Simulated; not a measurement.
## CaO: reading a single point

```xyz
2
Lattice="0.0000 2.5972 2.5972 2.5972 0.0000 2.5972 2.5972 2.5972 0.0000" Properties=species:S:1:pos:R:3 pbc="T T T"
O     2.5972    2.5972    2.5972
Ca    0.0000    0.0000    0.0000
```

Single point with r2SCAN, no spin polarisation. Cutoff 500 eV, PAW datasets, 9×9×9 Γ-centred k mesh, methfessel-paxton filling (width 0.201 eV).

(1) Is the cell too large or too small?

(2) Describe some of the short contacts.

(3) Which element gives electrons and which takes them?

(4) Is there a gap, and of what kind?

(5) What is the formation energy?

Origin: a known structure type with other elements, at an estimated volume, so it need not be a known compound. Caveats: wide smearing; atoms or cell far from equilibrium.

Answers

(1) The pressure is -16.7 GPa (compression positive), so with the atoms held at these fractions the cell would first shrink.

(2) O–Ca at 2.60 Å: least valence density 0.17 e/Å³ and ELF 0.07 there, a closed-shell (ionic or weak) contact. These are pseudo-fields; inside the PAW spheres they differ from the all-electron ones.

(3) Bader charges in e: Ca +1.58, O -1.58. In the mean Ca gives up most and O takes most.

(4) The gap is 3.71 eV, direct at the points sampled. A semilocal functional usually gives too small a gap.

(5) -2.98 eV an atom against the elements' usual phases (free molecules for gases, crystals otherwise, with no correction for O₂ or N₂), so it is bound against them; other compounds may still compete. Relaxing would lower it.

Run time: the run behind this (2 atoms in its input) needed 11 s of wall time on one thread (processor not recorded). The program was a development build.
